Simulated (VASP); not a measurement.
Crystal: ZrBr3.

```
Zr Br
1.0
     0.00000    3.87113    3.87113
     3.87113    0.00000    3.87113
     3.87113    3.87113    0.00000
Zr Br
1 3
Direct
  0.00000 0.00000 0.00000
  0.25000 0.25000 0.25000
  0.75000 0.75000 0.75000
  0.50000 0.50000 0.50000
```

The cell was built by a generator and needn't be a form met in nature.

| Item | Value |
| --- | --- |
| Program | VASP 6.6.1 |
| Task | relaxation of cell and atoms |
| Functional | PBE |
| Potentials or basis | VASP PAW PBE potentials, release 64 (Zr_sv, Br) |
| Cutoff | 520 eV |
| k mesh | 4 × 4 × 4 |
| Occupations | gaussian, width 0.15 eV |
| Spin | no spin polarisation |

At the start: pressure -8.0 GPa; volume 29.01 Å³/atom.

Problem. Where does the relaxation end?

Solution. Over 3 steps the energy falls by 194.8 meV/atom and the volume is 22.83 Å³/atom (-21.3 %); space group Fm-3m (No. 225, to 0.05 Å).

Step by step:
| step | energy change (eV) | largest force (eV/Å) | pressure (GPa) | volume (Å³) |
| --- | --- | --- | --- | --- |
| 1 | 0.0000 | 0.0000 | -8.01 | 116.02 |
| 2 | -0.7705 | 0.0000 | -1.27 | 93.33 |
| 3 | -0.7792 | 0.0000 | -0.06 | 91.31 |

Final structure:
```
Zr Br
1.0
     0.00000    3.57408    3.57408
     3.57408    0.00000    3.57408
     3.57408    3.57408    0.00000
Zr Br
1 3
Direct
  0.00000 0.00000 0.00000
  0.25000 0.25000 0.25000
  0.75000 0.75000 0.75000
  0.50000 0.50000 0.50000
```

Caveat: the volume moved by over 15 % at a fixed basis, so the end points are rough; an odd number of electrons without spin polarisation forces a metal; a magnetic or distorted state may lie lower.

The PBE cell relaxation behind this (4 atoms in its input) took 53 s (wall time) on one MPI rank of Intel Xeon Platinum 8259CL (Skylake/Cascade Lake). Launch command: `mpirun -np 1 vasp_std > vasp.out`. The host was shared with other jobs.
